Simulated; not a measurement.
The calculation used DFT PBE, scalar-relativistic, plane waves, PAW. Settings: cutoff 420 eV, Γ-centred meshes spaced at most about 0.3 Å⁻¹, and about 0.25 Å⁻¹ or finer for metals (2π included), Gaussian smearing. No spin polarisation.

These are static total energies at zero pressure.

Two relaxed structures of SnO₃:

A.

```yaml
crystal:
  lattice:
    - [4.46409, 0.00000, 0.00000]
    - [-2.23204, 3.86601, 0.00000]
    - [0.00000, 0.00000, 5.08619]
  atoms:
    - { symbol: Sn, position: [0.33333, 0.66667, 0.25000] }
    - { symbol: Sn, position: [0.66667, 0.33333, 0.75000] }
    - { symbol: O, position: [0.83003, 0.66006, 0.25000] }
    - { symbol: O, position: [0.16997, 0.83003, 0.75000] }
    - { symbol: O, position: [0.33994, 0.16997, 0.25000] }
    - { symbol: O, position: [0.16997, 0.33994, 0.75000] }
    - { symbol: O, position: [0.83003, 0.16997, 0.25000] }
    - { symbol: O, position: [0.66006, 0.83003, 0.75000] }
```

B.

```yaml
crystal:
  lattice:
    - [1.64406, -9.18671, 0.00000]
    - [1.64406, 9.18671, 0.00000]
    - [0.00000, 0.00000, 3.28833]
  atoms:
    - { symbol: Sn, position: [0.17235, 0.82765, 0.25000] }
    - { symbol: Sn, position: [0.82765, 0.17235, 0.75000] }
    - { symbol: O, position: [0.28411, 0.71589, 0.25000] }
    - { symbol: O, position: [0.71589, 0.28411, 0.75000] }
    - { symbol: O, position: [0.59675, 0.40325, 0.25000] }
    - { symbol: O, position: [0.40325, 0.59675, 0.75000] }
    - { symbol: O, position: [0.09674, 0.90326, 0.75000] }
    - { symbol: O, position: [0.90326, 0.09674, 0.25000] }
```

Problem. Which form is favoured at zero pressure, and by what margin per atom?

Solution. B is lower, by 0.38 eV/atom. A has space group P6_3/mmc (No. 194), 11.0 Å³/atom and a gap of 0.42 eV on its mesh; B has space group Cmcm (No. 63), 12.4 Å³/atom and no gap. Counting O atoms around Sn (those within 1.25 times the shortest such distance or 1.15 times the sum of covalent radii; a plus sign parts nearer from farther groups), A has Sn 6 and B has Sn 5+4. Both come from invented guesses. The lowest form computed isn't among them: it has space group P6_3/mmc (No. 194), 11.6 Å³/atom and lies 113 meV/atom below the best shown.

Weakly bound directions are ill-defined at this level, which has no dispersion term (P6_3/mmc, Cmcm), and this can change margins and order among such cells. Kohn–Sham gaps at this level usually fall short of measured ones. Cells relaxed within their symmetry can be saddle points. Some types were kept out of the candidates beforehand, so the set may lack a known form.

B's advantage probably comes from better Sn–O bonding and less crowding of the oxygens. In A, Sn sits in a flat ring of six O within a close-packed layer, an arrangement more typical of an intermetallic than an oxide. B has five shorter Sn–O bonds and wider O–O contacts, in keeping with its larger volume.

Neither cell contains a peroxide bond, although Sn(IV) can supply only four electrons to three oxygens, which need six to become oxide ions. The missing electrons therefore leave holes in the O 2p states. In B these probably lie largely in the square oxygen nets, which would explain the absent gap and suggests a tendency to distort towards O–O pairs. A's gap shows that opening a gap does not by itself make up for unfavourable packing.

The preference for B is thus one between two strained oxygen frameworks, and says nothing about whether SnO₃ would survive against loss of oxygen to give SnO₂, the familiar stable oxide.
